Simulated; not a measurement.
# HfSiO₄ polymorphs, one row open

All numbers below come from DFT PBE, scalar-relativistic, plane waves, PAW. All cells share a 420 eV cutoff and Γ-centred k meshes spaced at most about 0.3 Å⁻¹ (2π included). No spin polarisation.

These are static total energies at zero pressure. Rows are sorted by volume; energies count from the lowest form computed. Coordination counts O atoms around Hf and Si (those within 1.25 times the shortest such distance or 1.15 times the sum of covalent radii; a plus sign parts nearer from farther groups). The table shows 6 of 14 forms computed.

```tsv
row	form	source	atoms	coordination	V (Å³/atom)	gap on mesh (eV)	ΔE (meV/atom)
1	zircon type, I4_1/amd	COD	12	Hf 8, Si 4	11.1	5.33	0
2	F222	invented	6	Hf 8, Si 4	11.7	0.97	?
3	Pmn2_1	invented	12	Hf 6, Si 4	11.9	4.59	138
4	Cmcm	invented	12	Hf 6, Si 4	12.6	3.19	132
5	P-6m2	invented	6	Hf 6, Si 2+3	14.5	2.36	399
6	F-43m	invented	6	Hf 4, Si 4	23.4	4.76	111
```

The cell of row 2:

```yaml
crystal:
  lattice:
    - [0.00000, 3.51512, 3.87230]
    - [2.56793, 0.00000, 3.87230]
    - [2.56793, 3.51512, 0.00000]
  atoms:
    - { symbol: Hf, position: [0.75000, 0.75000, 0.75000] }
    - { symbol: Si, position: [0.50000, 0.50000, 0.50000] }
    - { symbol: O, position: [0.73784, 0.26216, 0.73784] }
    - { symbol: O, position: [0.26216, 0.73784, 0.26216] }
    - { symbol: O, position: [0.71814, 0.71814, 0.28186] }
    - { symbol: O, position: [0.28186, 0.28186, 0.71814] }
```

**Question.** Estimate the missing energy, and say where the row ranks.

**Answer.** 0.75 eV/atom, which puts it above row 5, the highest in the table. Counting O atoms around Hf and Si, row 2 and the lowest form (row 1) both have Hf 8, Si 4.

The lowest form is a structure that the Crystallography Open Database (COD) lists.

These runs have no spin–orbit coupling, which can matter for Hf. Kohn–Sham gaps at this level usually fall short of measured ones. Cells relaxed within their symmetry can be saddle points. Some types were kept out of the candidates beforehand, so the set may lack a known form.
